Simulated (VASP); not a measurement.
Input of a VASP 6.6.1 run:

Contents of INCAR:

```
SYSTEM = MgZn2O3
  PREC = Accurate
  ENCUT = 520
  EDIFF = 1E-7
  ISMEAR = 0
  SIGMA = 0.03
  LREAL = .False.
  LASPH = .True.
  NELM = 120
  ALGO = Normal
  ISIF = 3
  LWAVE = .False.
  LCHARG = .False.
  GGA = PE
  IBRION = 2
  NSW = 60
  EDIFFG = -0.005
  POTIM = 0.3
  KPAR = 4
```

Contents of KPOINTS:

```
Automatic mesh
0
Gamma
  10 10 10
  0 0 0
```

POSCAR

```
MgZn2O3                                 
1.0
   -1.6395568792      1.6395568792      6.8679123429
    1.6395568792     -1.6395568792      6.8679123429
    1.6395568792      1.6395568792     -6.8679123429
  Mg              Zn              O             
     1     2     3
Direct
     1.0000000000000000    1.0000000000000000    0.0000000000000000
     0.6658419458770634    0.6658419458770634    0.0000000000000000
     0.3341580541229366    0.3341580541229366    0.0000000000000000
     0.7500000000000000    0.2500000000000000    0.5000000000000000
     0.0813253654861785    0.5813253654861785    0.5000000000000000
     0.4186746345138215    0.9186746345138215    0.5000000000000000
```

Potentials or basis: VASP PAW PBE potentials, release 64 (Mg, Zn, O).

The run is started by

```console
$ cat potpaw_PBE.64/Mg/POTCAR potpaw_PBE.64/Zn/POTCAR potpaw_PBE.64/O/POTCAR > POTCAR
$ mpirun -np 4 vasp_std > vasp.out
```

Question: What does it give for the band gap on the k mesh?

Answer: 1.39 eV, direct.

Question: Estimate the space group after relaxing (to 0.05 Å).

Answer: I-4m2 (No. 119).

Final structure:
```
CELL_PARAMETERS angstrom
-1.63966 1.63966 6.86787
1.63966 -1.63966 6.86787
1.63966 1.63966 -6.86787
ATOMIC_POSITIONS crystal
Mg 0.00000 0.00000 0.00000
Zn 0.66586 0.66586 0.00000
Zn 0.33414 0.33414 0.00000
O 0.75000 0.25000 0.50000
O 0.08133 0.58133 0.50000
O 0.41867 0.91867 0.50000
```

A k mesh can miss the band edges. A hybrid or GW would open this gap; PBE tends to underestimate it.

The PBE cell relaxation behind this (6 atoms in its input) needed 5.5 min of wall time on 4 MPI ranks of Intel Xeon Platinum 8488C (Sapphire Rapids). The host was shared with other jobs, which can slow a run.
